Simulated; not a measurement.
All numbers below come from DFT PBE, scalar-relativistic, plane waves, PAW. All cells share a 420 eV cutoff and Γ-centred k meshes spaced about 0.3 Å⁻¹ or finer (0.25 for metals, 2π included). No spin polarisation.

Temperature and zero-point effects are left out.

Two forms of Na2In2Sn3 were relaxed alike.

A.

```
Na In Sn
1.0
     3.24305    1.87238    5.77579
    -3.24305    1.87238    5.77579
     0.00000   -3.74475    5.77579
Na In Sn
2 2 3
Direct
  0.67797 0.67797 0.67797
  0.32203 0.32203 0.32203
  0.00000 0.00000 0.00000
  0.50000 0.50000 0.50000
  0.50000 0.00000 0.00000
  0.00000 0.50000 0.00000
  0.00000 0.00000 0.50000
```

B.

```
Na In Sn
1.0
     6.26639    0.00000    0.00000
    -3.13320    5.42685    0.00000
     0.00000    0.00000    6.09137
Na In Sn
2 2 3
Cartesian
  0.0000 0.0000 3.0457
  0.0000 0.0000 0.0000
  0.0000 3.6179 3.0457
  3.1332 1.8090 3.0457
  3.1332 0.0000 0.0000
  -1.5666 2.7134 0.0000
  1.5666 2.7134 0.0000
```

**Question.** Which would you expect to be lower, and how large is the difference?

**Answer.** They are level within the accuracy (3 meV/atom apart, with B the lower in these runs). A has space group R-3m (No. 166), 30.1 Å³/atom and no gap on its mesh; B has space group P6/mmm (No. 191), 29.6 Å³/atom and no gap. Counting all near atoms (those within 1.25 times the shortest distance at each site; a plus sign parts nearer from farther groups; a slash parts the counts of unlike sites), A has Na 4+6, In 8/12, Sn 10 and B has Na 2+6/8, In 12, Sn 6+4. Both come from trial cells of a structure search, whose lowest cell (P-4m2, 29.5 Å³/atom) lies 77 meV/atom below the lower of the two.

For metals, differences of a few meV/atom aren't resolved. Cells relaxed within their symmetry can be saddle points. Some structure types and database cells were kept out of the candidates from the start, so a known form may be missing.

Time and hardware: 3 of the runs behind this (PBE cell relaxation; inputs of 7 atoms) took 1.8 to 4.5 min of wall time each, on one thread of Arm Neoverse V1. Launch command: `dft run input.yaml --threads 1 --pin off --max-ram 2560MiB --backend cpu --events-out ev --progress --plain --runs-dir out`. The hosts were shared with other jobs. The program was a development build.
